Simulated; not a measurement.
**6 guesses for Zr₂AlN₃ and where they end**

All numbers below come from DFT PBE, scalar-relativistic, plane waves, PAW. Settings: cutoff 420 eV, Γ-centred meshes spaced at most about 0.3 Å⁻¹, and about 0.25 Å⁻¹ or finer for metals (2π included), Gaussian smearing. No spin polarisation in the final relaxations.

Each guess was relaxed in cell and atoms at zero pressure, within the symmetry of its start. Temperature and zero-point effects are left out. Coordination counts N atoms around Al and Zr (those within 1.25 times the shortest such distance or 1.15 times the sum of covalent radii, 1.27 where that leaves under three; a plus sign parts nearer from farther groups; the shortest distance is added where it exceeds 1.18 times the sum of covalent radii).

| guess | made from | start group | V start (Å³/atom) | end group | V end (Å³/atom) | coordination at the end | gap on mesh (eV) | E over the lowest end (meV/atom) |
| --- | --- | --- | --- | --- | --- | --- | --- | --- |
| 1 | random cell | R-3m | 30.1 | ? | ? | ? | ? | ? |
| 2 | YB2Ru3 type | P6/mmm | 13.3 | P6/mmm | 14.0 | Zr 6, Al 12 from 3.2 Å | 0 | 335 |
| 3 | Zr2Al3Cr type | R-3m | 15.0 | R-3m | 12.9 | Zr 3, Al 6 | 0 | 630 |
| 4 | Li2PrO3 type | Cmmm | 12.5 | Cmmm | 12.1 | Zr 5, Al 6 | 0 | 0 |
| 5 | random cell | P4mm | 15.9 | P4mm | 17.5 | Zr 2+4, Al 2 | 0 | 480 |
| 6 | random cell | P6/mmm | 15.6 | P6/mmm | 13.9 | Zr 2+3, Al 2 | 0 | 1484 |

Guess 1 as it starts:

```xyz
6
Lattice="3.2004 1.8477 5.0833 -3.2004 1.8477 5.0833 0.0000 -3.6955 5.0833" Properties=species:S:1:pos:R:3 pbc="T T T"
Zr    0.0000    0.0000    9.8593
Zr    0.0000    0.0000    5.3907
Al    0.0000    0.0000    0.0000
N     0.0000    0.0000   11.8134
N     0.0000    0.0000    3.4366
N     0.0000    0.0000    7.6250
```

Q: Predict the end of this guess and its energy over the lowest end.

A: It ends in space group R-3m (No. 166), with a = 3.220 Å, c = 26.262 Å, 13.1 Å³/atom and no gap. It lies 0.52 eV/atom over the lowest end, above guess 5 and below guess 3. Counting N atoms around Al and Zr, this end has Zr 1+3, Al 6 and the lowest (guess 4) has Zr 5, Al 6.

```cif
data_structure
_symmetry_space_group_name_H-M 'P 1'
_symmetry_Int_Tables_number 1
_cell_length_a 8.9491
_cell_length_b 8.9491
_cell_length_c 8.9491
_cell_angle_alpha 20.727
_cell_angle_beta 20.727
_cell_angle_gamma 20.727
_cell_volume 78.59
loop_
_atom_site_label
_atom_site_type_symbol
_atom_site_fract_x
_atom_site_fract_y
_atom_site_fract_z
_atom_site_occupancy
Zr1 Zr 0.57306 0.57306 0.57306 1
Zr2 Zr 0.42694 0.42694 0.42694 1
Al1 Al 0.00000 0.00000 0.00000 1
N1 N 0.70799 0.70799 0.70799 1
N2 N 0.29201 0.29201 0.29201 1
N3 N 0.50000 0.50000 0.50000 1
```

Formation energies are uncorrected and refer to the elements' standard structures at the same level (N₂ as a molecule).

Q: Is the lowest end bound against the elements?

A: Yes: its formation energy is −1.17 eV/atom. Whether it is stable depends on the other phases of the system, which aren't compared here.

Cells relaxed within their symmetry can be saddle points. A lower structure may well exist outside this small set. Some candidate types were left out of the draw beforehand, so a known form may be missing.

Timing: 6 of the runs behind this (PBE cell relaxation; inputs of 6 atoms) needed 2.9 to 7.1 min of wall time each (median 4.9 min), on one thread of Intel Xeon at 2.5 GHz (Skylake/Cascade Lake). Launch command: `dft run input.yaml --threads 1 --pin off --max-ram 2560MiB --backend cpu --events-out ev --progress --plain --runs-dir out`. The hosts were shared, so the times are rough. The program was a development build.
